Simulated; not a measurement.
BiB2P as one 4-atom ordering (R3m) on the zincblende lattice, relaxed with r2SCAN, was run in a plane-wave code under altered settings. All numbers are computed, without spin polarisation but where a row says otherwise.

```yaml
crystal:
  lattice:
    - [1.77232, 1.02325, 5.84457]
    - [-1.77232, 1.02325, 5.84457]
    - [0.00000, -2.04650, 5.84457]
  atoms:
    - { symbol: P, position: [0.00284, 0.00284, 0.00284] }
    - { symbol: Bi, position: [0.49923, 0.49923, 0.49923] }
    - { symbol: B, position: [0.63582, 0.63582, 0.63582] }
    - { symbol: B, position: [0.11211, 0.11211, 0.11211] }
```

The base run's other keys:
```yaml
kpoints:
  mp_grid: { grid: [4, 4, 4] }
hamiltonian:
  xc: hse06
scf:
  occupations: { method: fermi_dirac, width: 0.02 }
  n_extra_bands: 5
```

It takes 20 iterations with 1231 plane waves at 420 eV and 13 k points, and leaves a mean stress of -1.85 GPa. The gap over this mesh is 0.531 eV. It ran on 4 threads of Arm Neoverse N1, on a shared host.

Outcomes, with energy and stress as changes against the base:
```tsv
setting	outcome	ΔF (meV/atom)	Δ mean stress (GPa)	gap on the mesh (eV)	iterations	wall time
PBE hybrid, exx coeff 0.3, omega 0.5 1/Å	converged	–	+0.8	0.220	21	24 s
PBE hybrid, exx coeff 0.4, omega 0.1 1/Å	converged	–	-2.1	1.332	28	28 s
accuracy: low	converged	0.0	0.0	0.531	20	24 s
```
A dash marks a value that wasn't obtained or can't be compared. Stress is positive in compression. The base took 24 s.

- PBE hybrid, exx coeff 0.3, omega 0.5 1/Å. That is 30 % exact exchange, screened with ω = 0.5 1/Å, against HSE06's 25 % screened at 0.208 1/Å. The mean stress moves by +0.8 GPa and the gap on the mesh by -0.311 eV (to 0.220). Totals of different functionals aren't comparable.
- PBE hybrid, exx coeff 0.4, omega 0.1 1/Å. That is 40 % exact exchange, screened with ω = 0.1 1/Å, against HSE06's 25 % screened at 0.208 1/Å. The mean stress moves by -2.1 GPa and the gap on the mesh by +0.801 eV (to 1.332). Totals of different functionals aren't comparable. The program warns that on this mesh the truncation of the exchange isn't bounded, so part of the change can be an error of the mesh.

Within 1 meV an atom, 0.1 GPa and 0.005 eV of the base stay: accuracy: low.

Spin-orbit coupling is left out; in compounds of Pb, Bi, Tl or Hg it can lower a gap by up to about 1 eV, split its edges or invert the bands.

The program warns that its thresholds are loose for a hybrid's stress.

The meshes of the hybrids are coarse, so their gaps aren't converged to the digits shown.
